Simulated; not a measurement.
Level of theory: DFT PBE, scalar-relativistic, plane waves, PAW, and for the lanthanide a 4f-in-core norm-conserving potential. Settings: cutoff 690 eV, Γ-centred meshes spaced at most about 0.3 Å⁻¹, and about 0.25 Å⁻¹ or finer for metals (2π included), Gaussian smearing. Collinear spin in cells that started with moments and kept them past the coarse steps, no spin elsewhere.

All energies are static (0 K, no zero-point motion).

Two relaxed structures of TbRuF3:

1. (no spin)

```yaml
crystal:
  lattice:
    - [4.00628, 0.00000, 0.00000]
    - [0.00000, 4.00628, 0.00000]
    - [0.00000, 0.00000, 5.22793]
  atoms:
    - { symbol: Tb, position: [0.50000, 0.50000, 0.00000] }
    - { symbol: Ru, position: [0.50000, 0.50000, 0.50000] }
    - { symbol: F, position: [0.00000, 0.50000, 0.50000] }
    - { symbol: F, position: [0.50000, 0.00000, 0.50000] }
    - { symbol: F, position: [0.00000, 0.00000, 0.00000] }
```

2. (site moments Tb -0.3; Ru 0.5 μB)

```yaml
crystal:
  lattice:
    - [4.27295, 0.00000, 0.00000]
    - [0.00000, 4.27295, 0.00000]
    - [0.00000, 0.00000, 4.27295]
  atoms:
    - { symbol: Tb, position: [0.50000, 0.50000, 0.50000] }
    - { symbol: Ru, position: [0.00000, 0.00000, 0.00000] }
    - { symbol: F, position: [0.00000, 0.50000, 0.00000] }
    - { symbol: F, position: [0.00000, 0.00000, 0.50000] }
    - { symbol: F, position: [0.50000, 0.00000, 0.00000] }
```

Question: Which would you expect to be lower, and how large is the difference?

Answer: Cell 1 is lower, by 0.45 eV/atom. Cell 1 has space group P4/mmm (No. 123), 16.8 Å³/atom and no gap on its mesh; cell 2 has the cubic perovskite type, space group Pm-3m (No. 221), 15.6 Å³/atom and no gap. Counting F atoms around Ru and Tb (those within 1.25 times the shortest such distance or 1.15 times the sum of covalent radii, 1.27 where that leaves under three; a plus sign parts nearer from farther groups; the shortest distance is added where it exceeds 1.18 times the sum of covalent radii), cell 1 has Tb 4+8, Ru 4 and cell 2 has Tb 12 from 3.0 Å, Ru 6. Their magnetic states differ too. The lower one is the more open, so pressure narrows the difference. Both come from invented guesses. A third cell relaxed alike, in Pm-3m, lies 297 meV/atom below the lower of the two.

Another magnetic order may lie lower. Cells relaxed within their symmetry can be saddle points.

The lanthanide is trivalent by construction, without f bands, f moments or other valences.

Cost: 3 of the runs behind this (PBE cell relaxation; inputs of 5 atoms) needed 97 s to 3.5 min of wall time each, on one thread of Arm Neoverse V1. Launch command: `dft run input.yaml --threads 1 --pin off --max-ram 2560MiB --backend cpu --events-out ev --progress --plain --runs-dir out`. The hosts were shared, so the times are rough. The program was a development build.
